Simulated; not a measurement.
The calculation used an electronic-structure code, DFT PBE, scalar-relativistic, plane waves, PAW. All cells share a 420 eV cutoff and Γ-centred k meshes spaced at most about 0.3 Å⁻¹ (about 0.25 or finer for metals, 2π included). No spin polarisation in the final relaxations.

These are static total energies at zero pressure. All come from trial cells, and lower structures may exist.

**Question.** These unrelaxed guesses for In2Se3 are each relaxed within their symmetry. Order them by the energy at which they end, lowest first.
A.

```
CELL_PARAMETERS angstrom
5.24751 0.00000 0.00000
0.00000 5.24751 0.00000
0.00000 0.00000 5.24751
ATOMIC_POSITIONS crystal
In 0.50000 0.50000 0.50000
In 0.00000 0.00000 0.00000
Se 0.00000 0.50000 0.50000
Se 0.50000 0.00000 0.50000
Se 0.50000 0.50000 0.00000
```

B.

```
CELL_PARAMETERS angstrom
3.88986 0.00000 0.00000
0.00000 5.38705 0.00000
0.00000 0.00000 6.58542
ATOMIC_POSITIONS crystal
In 0.50000 0.00000 0.50000
In 0.00000 0.00000 0.50000
Se 0.50000 0.00000 0.20185
Se 0.50000 0.00000 0.79815
Se 0.00000 0.00000 0.00000
```

C.

```
CELL_PARAMETERS angstrom
5.10388 0.00000 0.00000
-2.55194 4.42009 0.00000
0.00000 0.00000 6.49859
ATOMIC_POSITIONS crystal
In 0.33333 0.66667 0.33562
In 0.66667 0.33333 0.33562
Se 0.33333 0.66667 0.66185
Se 0.66667 0.33333 0.66185
Se 0.00000 0.00000 0.61133
```

**Answer.** C (ends in P6/mmm, 0 meV/atom), A (ends in Pm-3m, 27 meV/atom), B (ends in Pmmm, 201 meV/atom). Even the lowest end lies +0.08 eV/atom against the elements.

A magnetic state wasn't ruled out in cells without spin, among them P6/mmm, Pm-3m, Pmmm. Cells relaxed within their symmetry can be saddle points. The part of the Crystallography Open Database at hand lists In2Se3 in space groups No. 160, 166, 169; no cell shown has one of them. Some types were kept out of the candidates beforehand, so the set may lack a known form.

Cost: 3 of the runs behind this (PBE cell relaxation; inputs of 5 atoms) took 19 s to 3.7 min of wall time each, on one thread of AMD EPYC 7R13 (Zen 3). Launch command: `dft run input.yaml --threads 1 --pin off --max-ram 2560MiB --backend cpu --events-out ev --progress --plain --runs-dir out`. The hosts were shared, so the times are rough. The program was a development build.
